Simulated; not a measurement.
This guess for Hf2S is about to be relaxed.

```xyz
3
Lattice="3.3800 0.0000 0.0000 -1.6900 2.9272 0.0000 0.0000 0.0000 5.9500" Properties=species:S:1:pos:R:3 pbc="T T T"
Hf    1.6900    0.9757    4.1650
Hf    0.0000    1.9514    1.7850
S     0.0000    0.0000    0.0000
```

Level of theory: DFT PBE, scalar-relativistic, plane waves, PAW. Cutoff 420 eV, Gaussian smearing, Γ-centred meshes. Cell and atoms relax first on a coarse mesh, the cell is then made exact in the group found at 0.06 to 0.08 Å, and last on a converged mesh; the steps can't lower the symmetry of their start. No spin polarisation.

A guess keeps its type if space group and coordination stay and the shape of the cell changes little (axis ratios within about 15 %, angles within 6°); the volume may change.

Q: Does this structure survive the relaxation?

A: It keeps its type. The symmetry stays P-3m1 (No. 164). The end has the anti-cadmium iodide type. The volume per atom shrinks by 0.7 %, from 19.6 to 19.5 Å³. The shortest distance goes from 2.64 Å (Hf–S) to 2.59 Å (Hf–S). The ratio c/a of the conventional cell changes by a factor of 0.94. Counting neighbours within 15 % of an atom's shortest distance, the start has Hf 3, S 6 and the end Hf 3, S 6.

The last run used a 12×12×6 mesh (in the run's order of axes) for its 3-atom cell and Gaussian smearing of 0.10 eV. Spin–orbit coupling, which can matter for Hf, is left out. Symmetry constrained the relaxation, so the result can be a saddle point. Another cell of the same search, in P6_3/mmc, lies 28 meV/atom lower, so this cell isn't the stable form at this level.

Time and hardware: 3 of the runs behind this (PBE cell relaxation; inputs of 3 to 6 atoms) took 18 s to 2.9 min of wall time each, on one thread of Arm Neoverse V1. Launch command: `dft run input.yaml --threads 1 --pin off --max-ram 2560MiB --backend cpu --events-out ev --progress --plain --runs-dir out`. The hosts were shared, and the program was a development build.
